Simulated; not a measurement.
Here is an unrelaxed guess for ZnPdC₆N₆.

```
Zn Pd C N
1.0
     0.00000    5.11700    5.11700
     5.11700    0.00000    5.11700
     5.11700    5.11700    0.00000
Zn Pd C N
1 1 6 6
Direct
  0.00000 0.00000 0.00000
  0.50000 0.50000 0.50000
  0.81268 0.18732 0.18732
  0.18732 0.81268 0.18732
  0.18732 0.18732 0.81268
  0.18732 0.81268 0.81268
  0.81268 0.18732 0.81268
  0.81268 0.81268 0.18732
  0.69836 0.30164 0.30164
  0.30164 0.69836 0.30164
  0.30164 0.30164 0.69836
  0.30164 0.69836 0.69836
  0.69836 0.30164 0.69836
  0.69836 0.69836 0.30164
```

Computed with DFT PBE, scalar-relativistic, plane waves, PAW. Settings: cutoff 420 eV, Γ-centred mesh 4×4×4 on the computed 14-atom cell, Gaussian smearing of 0.10 eV; no spin polarisation.

The zero of energy is the elements' standard structures at the same level (N₂ as a molecule); no fitted shifts are applied.

Question: Estimate its pressure, forces and energy as it stands.

Answer: The pressure is 7.4 GPa (it wants to expand), the largest force is 3.30 eV/Å, and the energy is +0.89 eV/atom against the elements. The shortest distance is 1.17 Å.

Question: Is it a good guess?

Answer: A fair one: relaxing gains about 0.16 eV/atom in 13 ionic steps and ends at +0.723 eV/atom on the finer mesh. The symmetry stays Fm-3m (No. 225). The volume per atom grows by 15.5 %, from 19.1 to 22.1 Å³. The shortest distance stays 1.17 Å (C–N). Conventional cell: a = 10.736 Å. Zn is surrounded by 6 C at 2.21 Å; Pd is surrounded by 6 N at 1.99 Å; C has 1 N at 1.17 Å and 1 Zn at 2.21 Å; around N lie 1 C at 1.17 Å and 1 Pd at 1.99 Å.

The last run used a 6×6×6 mesh for its 14-atom cell and Gaussian smearing of 0.02 eV. The reference form of C is held partly by dispersion forces, which this level lacks. The relaxation can't lower the symmetry of the start, and the grade says only how near the guess is to its own end. A structure relaxed within its symmetry needn't be a true minimum.

Wall times with 14 atoms in the input, where recorded: PBE single point, 5.8 s; PBE cell relaxation (2 runs), 42 to 69 s each. They ran on one thread of AMD EPYC 7B13 (Zen 3). Launch command: `dft run input.yaml --threads 1 --pin off --max-ram 2560MiB --backend cpu --events-out ev --progress --plain --runs-dir out`. This isn't a like-for-like benchmark. The hosts were shared, and the program was a development build.
